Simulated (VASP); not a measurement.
# AlAs (Imm2) in VASP: a series of runs

The runs below take AlAs through band structure, with PBE, HSE06, PBE0.

Program: VASP 6.6.1. These are calculated values, not measurements. Logs are shortened: lines on timing, memory, paths and dates and some standing lists are left out, and cuts for length are marked.

## 1. The structure

Symmetry: Imm2, No. 44, orthorhombic system. Conventional cell: a = 4.013 Å, b = 4.152 Å, c = 5.676 Å, α = 90.00°, β = 90.00°, γ = 90.00°. Al (site symmetry mm2) has 4 As at 2.46 to 2.51 Å as nearest neighbours. As (site symmetry mm2) is surrounded by 4 Al at 2.46 to 2.51 Å.

The cell was built by a generator and isn't the measured one.

## 2. Band structure, PBE

The input, POSCAR:

```
AlAs                                    
1.0
    4.0133978000      0.0000000000      0.0000000000
    0.0000000000      5.6758016000      0.0000000000
    0.0000000000      0.0000000000      4.1518782203
  Al              As            
     2     2
Direct
     0.0000000000000000    0.0000000000000000    1.0000000000000000
     0.5000000000000000    0.5000000000000000    0.5000000000000000
     1.0000000000000000    0.2500000000000000    0.5000000000000000
     0.5000000000000000    0.7500000000000000    0.0000000000000000
```

The input, INCAR.step1:

```
SYSTEM = AlAs
  PREC = Accurate
  ENCUT = 520
  EDIFF = 1E-6
  ISMEAR = 0
  SIGMA = 0.02
  LREAL = .False.
  LASPH = .True.
  NELM = 60
  ALGO = Fast
  ISIF = 2
  LWAVE = .False.
  LCHARG = .True.
  GGA = PE
  KPAR = 4
```

The input, KPOINTS.step1:

```
Automatic mesh
0
Gamma
  8 6 8
  0 0 0
```

The input, INCAR.step2:

```
SYSTEM = AlAs
  PREC = Accurate
  ENCUT = 520
  EDIFF = 1E-6
  ISMEAR = 0
  SIGMA = 0.05
  LREAL = .False.
  LASPH = .True.
  NELM = 60
  ALGO = Fast
  ISIF = 2
  LWAVE = .False.
  LCHARG = .False.
  GGA = PE
  ICHARG = 11
  KPAR = 4
```

The input, KPOINTS.step2:

```
path GXMGZRAZ,XR,MA
10
line-mode
reciprocal
 0.0000000000  0.0000000000  0.0000000000  G
 0.0000000000  0.0000000000 -0.5000000000  X

 0.0000000000  0.0000000000 -0.5000000000  X
-0.5000000000  0.0000000000 -0.5000000000  M

-0.5000000000  0.0000000000 -0.5000000000  M
 0.0000000000  0.0000000000  0.0000000000  G

 0.0000000000  0.0000000000  0.0000000000  G
 0.0000000000 -0.5000000000  0.0000000000  Z

 0.0000000000 -0.5000000000  0.0000000000  Z
 0.0000000000 -0.5000000000 -0.5000000000  R

 0.0000000000 -0.5000000000 -0.5000000000  R
-0.5000000000 -0.5000000000 -0.5000000000  A

-0.5000000000 -0.5000000000 -0.5000000000  A
 0.0000000000 -0.5000000000  0.0000000000  Z

 0.0000000000  0.0000000000 -0.5000000000  X
 0.0000000000 -0.5000000000 -0.5000000000  R

-0.5000000000  0.0000000000 -0.5000000000  M
-0.5000000000 -0.5000000000 -0.5000000000  A
```

Potentials or basis: VASP PAW PBE potentials, release 64 (Al, As).

Started as:

```
$ cat potpaw_PBE.64/Al/POTCAR potpaw_PBE.64/As/POTCAR > POTCAR
$ cp INCAR.step1 INCAR
$ cp KPOINTS.step1 KPOINTS
$ mpirun -np 4 vasp_std > vasp.out
$ cp INCAR.step2 INCAR
$ cp KPOINTS.step2 KPOINTS
$ mpirun -np 4 vasp_std > vasp.out
```

OUTCAR:

```text
SYSTEM = AlAs
   PREC = Accurate
   ENCUT = 520
   EDIFF = 1E-6
   ISMEAR = 0
   LREAL = .False.
   LASPH = .True.
   NELM = 60
   ISIF = 2
   GGA = PE
   ICHARG = 11

 ion  position               nearest neighbor table
   1  0.000  0.000  0.000-   4 2.46   4 2.46   3 2.51   3 2.51
   2  0.500  0.500  0.500-   3 2.46   3 2.46   4 2.51   4 2.51
   3  0.000  0.250  0.500-   2 2.46   2 2.46   1 2.51   1 2.51
   4  0.500  0.750  0.000-   1 2.46   1 2.46   2 2.51   2 2.51

  LATTYP: Found a simple orthorhombic cell.
 ALAT       =     4.0133978000
 B/A-ratio  =     1.0345045339
 C/A-ratio  =     1.4142135624

  Lattice vectors:

 A1 = (  -4.0133978000,   0.0000000000,   0.0000000000)
 A2 = (   0.0000000000,   0.0000000000,   4.1518782203)
 A3 = (   0.0000000000,   5.6758016000,   0.0000000000)

Analysis of symmetry for initial positions (statically):
=====================================================================
 Subroutine PRICEL returns following result:

  LATTYP: Found a body centered orthorhombic cell.
 ALAT       =     4.0133978000
 B/A-ratio  =     1.0345045339
 C/A-ratio  =     1.4142135624

  Lattice vectors:

 A1 = (   2.0066989000,   2.8379008000,   2.0759391102)
 A2 = (  -2.0066989000,   2.8379008000,  -2.0759391102)
 A3 = (  -2.0066989000,  -2.8379008000,   2.0759391102)

   2 primitive cells build up your supercell.

 Routine SETGRP: Setting up the symmetry group for a
 simple orthorhombic supercell.

 Subroutine GETGRP returns: Found  4 space group operations
 (whereof  4 operations were pure point group operations)
 out of a pool of  8 trial point group operations.

The static configuration has the point symmetry C_2v.

Analysis of symmetry for dynamics (positions and initial velocities):
=====================================================================
 Subroutine PRICEL returns following result:

  LATTYP: Found a body centered orthorhombic cell.
 ALAT       =     4.0133978000
 B/A-ratio  =     1.0345045339
 C/A-ratio  =     1.4142135624

  Lattice vectors:

 A1 = (   2.0066989000,   2.8379008000,   2.0759391102)
 A2 = (  -2.0066989000,   2.8379008000,  -2.0759391102)
 A3 = (  -2.0066989000,  -2.8379008000,   2.0759391102)

[... 108 lines left out ...]
   ISIF   =      2    stress and relaxation
   ISYM   =      2    0-nonsym 1-usesym 2-fastsym
   POTIM  = 0.5000    time-step for ionic-motion
   TEBEG  =    0.0;   TEEND  =   0.0 temperature during run
   PSTRESS=    0.0 pullay stress
   NELECT =      16.0000    total number of electrons
   NUPDOWN=      -1.0000    fix difference up-down
   EMIN   =  10.00;   EMAX   =-10.00  energy-range for DOS
   EFERMI =   0.00;   METHOD = LEGACY
   ISMEAR =     0;   SIGMA  =   0.05  broadening in eV -4-tet -1-fermi 0-gaus
   EFERMI_NEDOS =   21; number of points for ismear=-14 and -15
   IALGO  =     68    algorithm
   IMIX   =      4    mixing-type and parameters
     AMIX     =   0.40;   BMIX     =  1.00
     AMIX_MAG =   1.60;   BMIX_MAG =  1.00
  volume/ion in A,a.u.               =      23.64       159.56
  Fermi-wavevector in a.u.,A,eV,Ry     =   0.905427  1.711009 11.154032  0.819798
  Thomas-Fermi vector in A             =   2.028993
   LORBIT       =      0    0 simple, 1 ext, 2 COOP (PROOUT), +10 PAW based schemes
   GGA     = PE    functional components
   LHFCALC =     F    Hartree Fock is set to
   AEXX    =    0.0000 exact exchange contribution
   IVDW    =     0    specifies the selected vdW correction
   LEPSILON=     F    determine dielectric tensor
   LRPA    =     F    only Hartree local field effects (RPA)
 non-spin polarized calculation
 RMM-DIIS sequential band-by-band and
 Gauss-broadening in eV      SIGMA  =   0.05
  energy-cutoff  :      520.00
  volume of cell :       94.58
 maximum number of plane-waves:      2576
 NGX is ok and might be reduce to    30

 number of electron      16.0000002 magnetization

 Free energy of the ion-electron system (eV)
  ---------------------------------------------------
  ext. energy  EPLUGINS =         0.00000000
  ---------------------------------------------------
  free energy    TOTEN  =       -17.99528588 eV

  energy without entropy =      -17.99528588  energy(sigma->0) =      -17.99528588

 E-fermi :   3.8278     XC(G=0):  -8.8800

 val. band max:        3.5855770368   @ k =   0.0000   0.0000   0.0000
 cond. band min:       4.9570665229   @ k =   0.0000   0.0000   0.0000
 fundamental gap:      1.3714894861
 Fermi energy:         3.8277513782

 k-point     1 :       0.0000    0.0000    0.0000
  band No.  band energies     occupation
      1      -8.0976      2.00000
      2      -6.2326      2.00000
      3      -1.6779      2.00000
      4       1.2442      2.00000
      5       1.5358      2.00000
      6       3.4677      2.00000
      7       3.5663      2.00000
      8       3.5856      2.00000
      9       4.9571      0.00000
     10       5.2421      0.00000
     11       5.7713      0.00000
     12       7.5683      0.00000
[... 331 lines left out ...]
 k-point    24 :      -0.3333    0.0000   -0.3333
  band No.  band energies     occupation
      1      -6.8981      2.00000
      2      -6.2441      2.00000
      3      -1.5504      2.00000
      4      -0.7042      2.00000
      5       0.7748      2.00000
      6       1.0038      2.00000
      7       1.8490      2.00000
      8       1.8700      2.00000
      9       5.5883      0.00000
     10       6.5423      0.00000
     11       6.7295      0.00000
     12       7.6050      0.00000

 [... further k-points ...]

------------------------ aborting loop because EDIFF is reached ----------------------------------------

  FORCE on cell =-STRESS in cart. coord.  units (eV):
  Direction    XX          YY          ZZ          XY          YZ          ZX
  --------------------------------------------------------------------------------------
  -------------------------------------------------------------------------------------
  Total        5.6183622     -0.4368425     -1.4525732      0.0000000      0.0000000      0.0000000
  in kB       95.1779379     -7.4003354    -24.6073355      0.0000000      0.0000000      0.0000000
  external PRESSURE =      21.0567557 kB  Pullay stress =       0.0000000 kB

 VOLUME and BASIS-vectors are now :
 -----------------------------------------------------------------------------
  energy-cutoff  :      520.00
  volume of cell :       94.58
      direct lattice vectors                 reciprocal lattice vectors
     4.013397800  0.000000000  0.000000000     0.249165433  0.000000000  0.000000000
     0.000000000  5.675801600  0.000000000     0.000000000  0.176186567  0.000000000
     0.000000000  0.000000000  4.151878220     0.000000000  0.000000000  0.240854849

 POSITION                                       TOTAL-FORCE (eV/Angst)
 -----------------------------------------------------------------------------------
      0.00000      0.00000      0.00000         0.000000      0.134830      0.000000
      2.00670      2.83790      2.07594         0.000000      0.134830      0.000000
      0.00000      1.41895      2.07594        -0.000000     -0.134830      0.000000
      2.00670      4.25685      0.00000        -0.000000     -0.134830     -0.000000
 -----------------------------------------------------------------------------------
    total drift:                                0.000000     -0.059880      0.000000

  FREE ENERGIE OF THE ION-ELECTRON SYSTEM (eV)
  ---------------------------------------------------
  free  energy   TOTEN  =       -17.9952858810 eV

  energy  without entropy=      -17.9952858810  energy(sigma->0) =      -17.99528588
```

OUTCAR.step1:

```text
SYSTEM = AlAs
   PREC = Accurate
   ENCUT = 520
   EDIFF = 1E-6
   ISMEAR = 0
   LREAL = .False.
   LASPH = .True.
   NELM = 60
[... 612 lines left out ...]
      2.00670      2.83790      2.07594         0.000000      0.236920      0.000000
      0.00000      1.41895      2.07594         0.000000     -0.236920      0.000000
      2.00670      4.25685      0.00000        -0.000000     -0.236920     -0.000000
 -----------------------------------------------------------------------------------
    total drift:                                0.000000      0.000035      0.000000

  FREE ENERGIE OF THE ION-ELECTRON SYSTEM (eV)
  ---------------------------------------------------
  free  energy   TOTEN  =       -18.7516368692 eV

  energy  without entropy=      -18.7516368692  energy(sigma->0) =      -18.75163687
```

It took 23 s on 4 MPI ranks of Intel Xeon 6975P-C (Granite Rapids), shared host; peak memory 0.26 GiB.

Results:

```yaml
Band_gap_on_the_k_mesh: 1.37 eV
Band_gap_along_the_path: 1.37 eV
```

Levels at the corners of the path, in eV from the valence-band top:
```
point  band 6  band 7  band 8  band 9  band 10  band 11
    Γ   -0.12   -0.02    0.00    1.37     1.66     2.19
    X   -2.76   -0.91   -0.91    3.32     3.32     5.79
    X   -2.76   -0.91   -0.91    3.32     3.32     5.78
    M   -2.09   -2.09   -2.09    1.49     1.49     2.29
    M   -2.09   -2.09   -2.09    1.49     1.49     2.29
    Γ   -0.12   -0.02    0.00    1.37     1.66     2.19
    Γ   -0.12   -0.02    0.00    1.37     1.66     2.19
    Z   -1.50   -1.26   -1.26    2.46     2.46     3.65
    Z   -1.50   -1.26   -1.26    2.46     2.46     3.65
    R   -0.84   -0.71   -0.71    2.07     2.07     4.60
    R   -0.84   -0.71   -0.71    2.07     2.07     4.60
    A   -3.06   -2.73   -2.73    4.37     4.37     5.49
    A   -3.06   -2.73   -2.73    4.37     4.37     5.49
    Z   -1.50   -1.26   -1.26    2.46     2.46     3.65
    X   -2.76   -0.91   -0.91    3.32     3.32     5.78
    R   -0.84   -0.71   -0.71    2.07     2.07     4.60
    M   -2.09   -2.09   -2.09    1.49     1.49     2.29
    A   -3.06   -2.73   -2.73    4.37     4.37     5.49
```

Caveat: the log is that of the step along the path at fixed density, whose energy, stress, charges and moments have no meaning.

## 3. Band structure, PBE, non-collinear spin, zero start, spin-orbit coupling

POSCAR is that of step 2.

INCAR.step1, as its differences from that of step 2:

```diff
@@ -13,2 +13,6 @@
   LCHARG = .True.
+  MAGMOM = 0 0 0 0 0 0 0 0 0 0 0 0
+  LORBIT = 11
+  LSORBIT = .True.
+  GGA_COMPAT = .False.
   GGA = PE
```

KPOINTS.step1 is that of step 2.

INCAR.step2, as its differences from that of step 2:

```diff
@@ -13,2 +13,6 @@
   LCHARG = .False.
+  MAGMOM = 0 0 0 0 0 0 0 0 0 0 0 0
+  LORBIT = 11
+  LSORBIT = .True.
+  GGA_COMPAT = .False.
   GGA = PE
```

KPOINTS.step2 is that of step 2.

Potentials or basis: VASP PAW PBE potentials, release 64 (Al, As).

Started as:

```
$ cat potpaw_PBE.64/Al/POTCAR potpaw_PBE.64/As/POTCAR > POTCAR
$ cp INCAR.step1 INCAR
$ cp KPOINTS.step1 KPOINTS
$ mpirun -np 4 vasp_ncl > vasp.out
$ cp INCAR.step2 INCAR
$ cp KPOINTS.step2 KPOINTS
$ mpirun -np 4 vasp_ncl > vasp.out
```

OUTCAR:

```text
SYSTEM = AlAs
   PREC = Accurate
   ENCUT = 520
   EDIFF = 1E-6
   ISMEAR = 0
   LREAL = .False.
   LASPH = .True.
   NELM = 60
   ISIF = 2
   LORBIT = 11
   LSORBIT = .True.
   GGA = PE
   ICHARG = 11

 ion  position               nearest neighbor table
   1  0.000  0.000  0.000-   4 2.46   4 2.46   3 2.51   3 2.51
   2  0.500  0.500  0.500-   3 2.46   3 2.46   4 2.51   4 2.51
   3  0.000  0.250  0.500-   2 2.46   2 2.46   1 2.51   1 2.51
   4  0.500  0.750  0.000-   1 2.46   1 2.46   2 2.51   2 2.51

  LATTYP: Found a simple orthorhombic cell.
 ALAT       =     4.0133978000
 B/A-ratio  =     1.0345045339
 C/A-ratio  =     1.4142135624
[... 993 lines left out ...]
     0.0000000     0.0000000     0.0000000     0.0000000     0.0000000     0.0000000     0.0000000
     0.0000000     0.0000000     0.0000000     0.0000000     0.0000000     0.0000000     0.0000000
     0.0000000     0.0000000     0.0000000     0.0000000     0.0000000     0.0000000     0.0000000
     0.0000000     0.0000000     0.0000000     0.0000000     0.0000000     0.0000000     0.0000000

 total charge

# of ion       s       p       d       tot
------------------------------------------
    1        0.391   0.355   0.000   0.746
    2        0.391   0.355   0.000   0.746
    3        1.185   1.696   0.021   2.902
    4        1.185   1.696   0.021   2.902
--------------------------------------------------
tot          3.152   4.102   0.043   7.297

 magnetization (x)

# of ion       s       p       d       tot
------------------------------------------
    1        0.000   0.000   0.000   0.000
    2        0.000   0.000   0.000   0.000
    3        0.000  -0.000   0.000  -0.000
    4        0.000  -0.000   0.000  -0.000
--------------------------------------------------
tot          0.000  -0.000   0.000  -0.000

 magnetization (y)

# of ion       s       p       d       tot
------------------------------------------
    1        0.000  -0.000   0.000  -0.000
    2        0.000  -0.000   0.000  -0.000
    3       -0.000   0.000  -0.000   0.000
    4        0.000   0.000  -0.000   0.000
--------------------------------------------------
tot         -0.000   0.000  -0.000  -0.000

 magnetization (z)

# of ion       s       p       d       tot
------------------------------------------
    1        0.000   0.000   0.000   0.000
    2        0.000   0.000   0.000   0.000
    3       -0.000  -0.000  -0.000  -0.000
    4       -0.000  -0.000  -0.000  -0.000
--------------------------------------------------
tot          0.000  -0.000  -0.000   0.000
```

OUTCAR.step1:

```text
SYSTEM = AlAs
   PREC = Accurate
   ENCUT = 520
   EDIFF = 1E-6
   ISMEAR = 0
   LREAL = .False.
   LASPH = .True.
   NELM = 60
   ISIF = 2
   LORBIT = 11
   LSORBIT = .True.
[... 1050 lines left out ...]
    1       -0.000   0.000   0.000   0.000
    2        0.000   0.000   0.000   0.000
    3        0.000   0.000   0.000   0.000
    4        0.000  -0.000   0.000  -0.000
--------------------------------------------------
tot         -0.000   0.000   0.000   0.000

 magnetization (z)

# of ion       s       p       d       tot
------------------------------------------
    1        0.000   0.000   0.000   0.000
    2        0.000   0.000   0.000   0.000
    3        0.000  -0.000  -0.000  -0.000
    4        0.000  -0.000  -0.000  -0.000
--------------------------------------------------
tot          0.000   0.000  -0.000   0.000
```

Wall time 2.3 min (4 MPI ranks of Intel Xeon 6975P-C (Granite Rapids), shared host); peak memory 0.69 GiB.

What came out:

| Quantity | Value |
| --- | --- |
| Net moment | 0.00 μB per cell |

Moments on the atoms (μB; x, y, z):
```
Al  0.00 0.00 0.00
Al  0.00 0.00 0.00
As  0.00 0.00 0.00
As  0.00 0.00 0.00
```

Caveat: the log is that of the step along the path at fixed density, whose energy, stress, charges and moments have no meaning.

## 4. Band structure, HSE06

POSCAR is that of step 3.

The input, INCAR.step1:

```
SYSTEM = AlAs
  PREC = Accurate
  ENCUT = 520
  EDIFF = 1E-5
  ISMEAR = 0
  SIGMA = 0.02
  LREAL = .False.
  LASPH = .True.
  NELM = 60
  ALGO = Normal
  ISIF = 2
  LWAVE = .True.
  LCHARG = .False.
  GGA = PE
  KPAR = 4
```

The input, INCAR.step2:

```
SYSTEM = AlAs
  PREC = Accurate
  ENCUT = 520
  EDIFF = 1E-6
  ISMEAR = 0
  SIGMA = 0.02
  LREAL = .False.
  LASPH = .True.
  NELM = 60
  ALGO = Normal
  ISIF = 2
  LWAVE = .False.
  LCHARG = .False.
  GGA = PE
  LHFCALC = .True.
  HFSCREEN = 0.2
  PRECFOCK = Normal
  ISTART = 1
  KPAR = 4
```

The input, KPOINTS:

```
Automatic mesh
0
Gamma
  5 4 5
  0 0 0
```

The input, KPOINTS_OPT:

```
path GXMGZRAZ,XR,MA
8
line-mode
reciprocal
 0.0000000000  0.0000000000  0.0000000000  G
 0.0000000000  0.0000000000 -0.5000000000  X

 0.0000000000  0.0000000000 -0.5000000000  X
-0.5000000000  0.0000000000 -0.5000000000  M

-0.5000000000  0.0000000000 -0.5000000000  M
 0.0000000000  0.0000000000  0.0000000000  G

 0.0000000000  0.0000000000  0.0000000000  G
 0.0000000000 -0.5000000000  0.0000000000  Z

 0.0000000000 -0.5000000000  0.0000000000  Z
 0.0000000000 -0.5000000000 -0.5000000000  R

 0.0000000000 -0.5000000000 -0.5000000000  R
-0.5000000000 -0.5000000000 -0.5000000000  A

-0.5000000000 -0.5000000000 -0.5000000000  A
 0.0000000000 -0.5000000000  0.0000000000  Z

 0.0000000000  0.0000000000 -0.5000000000  X
 0.0000000000 -0.5000000000 -0.5000000000  R

-0.5000000000  0.0000000000 -0.5000000000  M
-0.5000000000 -0.5000000000 -0.5000000000  A
```

Started as:

```
$ cat potpaw_PBE.64/Al/POTCAR potpaw_PBE.64/As/POTCAR > POTCAR
$ cp INCAR.step1 INCAR
$ mpirun -np 4 vasp_std > vasp.out
$ cp INCAR.step2 INCAR
$ mpirun -np 4 vasp_std > vasp.out
```

It took 11 min on 4 MPI ranks of Intel Xeon 6975P-C (Granite Rapids), shared host; peak memory 0.39 GiB.

It converged, with:

| Property | Result |
| --- | --- |
| Free energy | -21.9382 eV |
| Pressure | -2.3 GPa |
| Largest force | 0.223 eV/Å |
| Band gap on the k mesh | 2.03 eV |
| Band gap along the path | 2.03 eV |

Forces on the atoms (eV/Å):
```
Al   0.000  0.223  0.000
Al   0.000  0.223  0.000
As   0.000 -0.223  0.000
As   0.000 -0.223  0.000
```

Stress tensor (GPa, compression positive):
```
-0.13  0.00  0.00
 0.00 -1.81  0.00
 0.00  0.00 -5.01
```

Levels at the corners of the path, in eV from the valence-band top:
```
point  band 4  band 5  band 6  band 7  band 8  band 9  band 10  band 11  band 12
    Γ   -2.56   -2.26   -0.12   -0.04    0.00    2.03     2.50     2.89     4.82
    X   -4.83   -3.00   -3.00   -1.00   -1.00    4.14     4.14     6.71     6.73
    X   -4.83   -3.00   -3.00   -1.00   -1.00    4.14     4.14     6.71     6.82
    M   -5.92   -2.29   -2.29   -2.28   -2.28    2.15     2.15     3.00     3.00
    M   -5.92   -2.29   -2.29   -2.28   -2.28    2.15     2.15     3.00     3.00
    Γ   -2.56   -2.26   -0.12   -0.04    0.00    2.03     2.50     2.89     4.84
    Γ   -2.56   -2.26   -0.12   -0.04    0.00    2.03     2.50     2.89     4.82
    Z   -3.42   -1.62   -1.62   -1.38   -1.38    3.19     3.19     4.48     4.48
    Z   -3.42   -1.62   -1.62   -1.38   -1.38    3.19     3.19     4.48     4.48
    R   -5.98   -0.93   -0.93   -0.78   -0.78    2.84     2.84     5.48     5.50
    R   -5.98   -0.93   -0.93   -0.78   -0.78    2.84     2.84     5.48     5.52
    A   -5.56   -3.34   -3.34   -2.96   -2.96    5.16     5.16     6.51     6.58
    A   -5.56   -3.34   -3.34   -2.96   -2.96    5.16     5.16     6.50     6.64
    Z   -3.42   -1.62   -1.62   -1.38   -1.38    3.19     3.19     4.48     4.48
    X   -4.83   -3.00   -3.00   -1.00   -1.00    4.14     4.14     6.71     6.87
    R   -5.98   -0.93   -0.93   -0.78   -0.78    2.84     2.84     5.48     5.57
    M   -5.92   -2.29   -2.29   -2.28   -2.28    2.15     2.15     3.00     3.00
    A   -5.56   -3.34   -3.34   -2.96   -2.96    5.16     5.16     6.49     6.62
```

Caveat: the PAW data sets were made with another functional, which shifts forces and pressure a little.

(Part 1 of 2 ends here.)
